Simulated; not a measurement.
## H started midway between two neighbours in wurtzite GaN, 97 atoms, charge 0

All numbers come from an electronic-structure code (PAW, plane waves, no spin–orbit coupling) at the single k point (¼, ¼, ¼) without its symmetry partners. The atoms were relaxed with PBEsol in a fixed cell; other functionals are single points on those atoms unless said otherwise. The valence top and gap of the host come from its small cell on a dense mesh, with the band extrema sought between the mesh points, lined up by the mean potential, PBEsol gap 1.87 eV, HSE06 gap 3.19 eV.

Relaxed structure:

```
Ga N H
1.0
     9.54824    0.00000    0.00000
     0.00000   11.02535    0.00000
     0.00000    0.00000   10.37124
Ga N H
48 48 1
Direct
  0.16586 0.08350 0.24998
  0.16557 0.08148 0.75129
  0.00004 0.33377 0.25172
  0.99992 0.33260 0.75110
  0.50001 0.08282 0.25083
  0.49992 0.08176 0.75099
  0.33392 0.33313 0.25073
  0.33007 0.32945 0.75534
  0.16712 0.58358 0.24911
  0.16647 0.58184 0.74948
  0.99997 0.83306 0.24920
  0.99995 0.83136 0.75009
  0.83410 0.08357 0.25002
  0.83429 0.08154 0.75126
  0.66608 0.33321 0.25070
  0.66980 0.32947 0.75542
  0.50000 0.59016 0.23817
  0.49996 0.58063 0.74714
  0.33228 0.83454 0.24896
  0.33334 0.83298 0.74928
  0.83296 0.58359 0.24908
  0.83344 0.58182 0.74952
  0.66774 0.83456 0.24901
  0.66653 0.83300 0.74929
  0.00013 0.16863 0.50107
  0.00009 0.16655 0.00083
  0.32950 0.15935 0.50118
  0.33330 0.16497 0.00180
  0.16824 0.41624 0.50138
  0.16621 0.41626 0.00175
  0.00007 0.66486 0.49909
  0.00008 0.66582 0.99973
  0.67040 0.15986 0.50118
  0.66683 0.16497 0.00181
  0.49959 0.38316 0.51455
  0.50007 0.41618 0.00027
  0.32703 0.67503 0.49978
  0.33212 0.66691 0.99610
  0.16310 0.91736 0.50021
  0.16629 0.91602 0.99965
  0.83203 0.41616 0.50138
  0.83396 0.41630 0.00177
  0.67346 0.67525 0.49979
  0.66802 0.66695 0.99614
  0.50013 0.91637 0.49922
  0.50006 0.91594 0.99981
  0.83707 0.91772 0.50024
  0.83384 0.91604 0.99965
  0.00003 0.16766 0.18873
  0.00001 0.16605 0.68934
  0.33370 0.16625 0.18946
  0.33250 0.16404 0.68943
  0.16704 0.41660 0.18992
  0.16723 0.41502 0.68940
  0.00008 0.66624 0.18796
  0.99997 0.66491 0.68724
  0.66642 0.16629 0.18949
  0.66739 0.16410 0.68946
  0.50007 0.41932 0.19031
  0.49997 0.40915 0.69751
  0.33015 0.66905 0.18319
  0.33331 0.66558 0.68705
  0.16583 0.91733 0.18742
  0.16576 0.91534 0.68834
  0.83313 0.41662 0.18993
  0.83271 0.41502 0.68939
  0.66996 0.66904 0.18325
  0.66671 0.66562 0.68709
  0.50005 0.91651 0.18804
  0.49997 0.91559 0.68740
  0.83423 0.91736 0.18744
  0.83418 0.91537 0.68840
  0.16260 0.08211 0.43792
  0.16627 0.08277 0.93909
  0.00009 0.33511 0.43979
  0.00001 0.33303 0.93927
  0.50002 0.08276 0.43920
  0.49999 0.08267 0.93894
  0.32898 0.32515 0.43902
  0.33238 0.33193 0.94220
  0.16822 0.58278 0.43777
  0.16601 0.58209 0.93718
  0.99994 0.83094 0.43746
  0.00000 0.83217 0.93800
  0.83731 0.08259 0.43798
  0.83373 0.08280 0.93906
  0.67067 0.32583 0.43902
  0.66770 0.33194 0.94236
  0.50024 0.62315 0.42169
  0.50001 0.58269 0.93636
  0.32977 0.83942 0.43716
  0.33317 0.83373 0.93683
  0.83203 0.58266 0.43772
  0.83399 0.58212 0.93723
  0.67049 0.83965 0.43722
  0.66682 0.83375 0.93682
  0.50035 0.53257 0.45345
```

Chemical potentials μ are those of reference phases of the elements at zero temperature by the same functional (the usual solids, diamond for C, grey Sn, and the molecules H2, N2, O2, F2, Cl2, Br2 and S8).

```
functional  E(defect) − E(host) − Σ nμ + q·E_VBM (eV)  monopole (eV)  alignment (eV)  formation energy at E_F = VBM (eV)  moment (μB)             wall time, shared host
    PBEsol                                       2.74           0.00            0.00                                2.74          1.0  22 s on NVIDIA GB300 (relaxation)
```

(1) Estimate the formation energy and moment that HSE06 gives on these atoms.

HSE06 one-electron levels near the gap (the ten most localised at most), from the host's valence top:

| level (eV) | spin | filling | atoms sharing it | element of the atom with most weight |
| --- | --- | --- | --- | --- |
| -0.24 | up | 1.00 | 62.9 | spread |
| -0.23 | down | 1.00 | 63.4 | spread |
| -0.14 | up | 1.00 | 62.2 | spread |
| -0.13 | down | 1.00 | 62.7 | spread |
| 3.24 | up | 1.00 | 9.0 | H |

All elements are taken at their own reference at once; growth conditions shift these energies, within the limits that competing phases set.

One k point and a cell of this size can leave errors of several tenths of an eV in such numbers.

## Answers

(1) 3.16 eV at E_F = VBM, moment 1.0 μB.

The relaxed hydrogen sits in a strongly stretched Ga–N link, at a normal N–H bond length from nitrogen and with only a weak, elongated contact to gallium. This asymmetry follows from the bonding: the nitrogen lone pair forms a strong, polar bond with hydrogen, while the gallium left behind offers mainly empty, cation-like orbitals. The N–H bond takes two electrons, leaving one over, which accounts for the moment of 1.0 μB in both functionals.

In HSE06 that electron occupies a level at 3.24 eV, beside the conduction edge. Its largest weight on H suggests some antibonding N–H or Ga–H character, but so close to the edge it can't be firmly told apart from a host-derived state. The rise in formation energy from 2.74 to 3.16 eV probably reflects, in part, the higher cost of placing this electron near the conduction band. Hydrogen in GaN is known to favour the positive or negative charge state over the neutral one, which a calculation of the neutral state alone can't test.
